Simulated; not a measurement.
Method: DFT PBE, scalar-relativistic, plane waves, PAW. Settings: cutoff 420 eV, Γ-centred meshes spaced at most about 0.3 Å⁻¹, and about 0.25 Å⁻¹ or finer for metals (2π included), Gaussian smearing. No spin polarisation.

Temperature and zero-point effects are left out.

Compare these two cells of GaHg2, each relaxed at this level.

A.

```yaml
crystal:
  lattice:
    - [0.00000, 4.27969, 4.27969]
    - [4.27969, 0.00000, 4.27969]
    - [4.27969, 4.27969, 0.00000]
  atoms:
    - { symbol: Ga, position: [0.00000, 0.00000, 0.00000] }
    - { symbol: Ga, position: [0.25000, 0.25000, 0.25000] }
    - { symbol: Hg, position: [0.62500, 0.62500, 0.62500] }
    - { symbol: Hg, position: [0.12500, 0.62500, 0.62500] }
    - { symbol: Hg, position: [0.62500, 0.62500, 0.12500] }
    - { symbol: Hg, position: [0.62500, 0.12500, 0.62500] }
```

B.

```yaml
crystal:
  lattice:
    - [5.37009, 0.00000, 0.00000]
    - [-2.68504, 4.65063, 0.00000]
    - [0.00000, 0.00000, 2.94172]
  atoms:
    - { symbol: Ga, position: [0.00000, 0.00000, 0.00000] }
    - { symbol: Hg, position: [0.33333, 0.66667, 0.50000] }
    - { symbol: Hg, position: [0.66667, 0.33333, 0.50000] }
```

Question: Which is lower in energy, and by how much?

Answer: B is lower, by 92 meV/atom. A has the cubic Laves (C15) type, space group Fd-3m (No. 227), 26.1 Å³/atom and no gap on its mesh; B has space group P6/mmm (No. 191), 24.5 Å³/atom and no gap. Counting all near atoms (those within 1.25 times the shortest distance at each site; a plus sign parts nearer from farther groups), A has Ga 16, Hg 6+6 and B has Ga 2+12, Hg 5+6. The denser one is the lower, and pressure would at first widen the difference. Even the lower one lies +0.09 eV/atom against the reference forms of the elements (uncorrected), so neither is stable at this level. Both come from invented guesses. The lowest form computed isn't among them: it has the rutile type, space group P4_2/mnm (No. 136), 28.5 Å³/atom and lies 24 meV/atom below the best shown. Checks on B: imaginary modes at Γ (to 26i cm⁻¹).

Spin–orbit coupling, which can matter for Hg, is left out. Cells relaxed within their symmetry can be saddle points. Some types were kept out of the candidates beforehand, so the set may lack a known form.
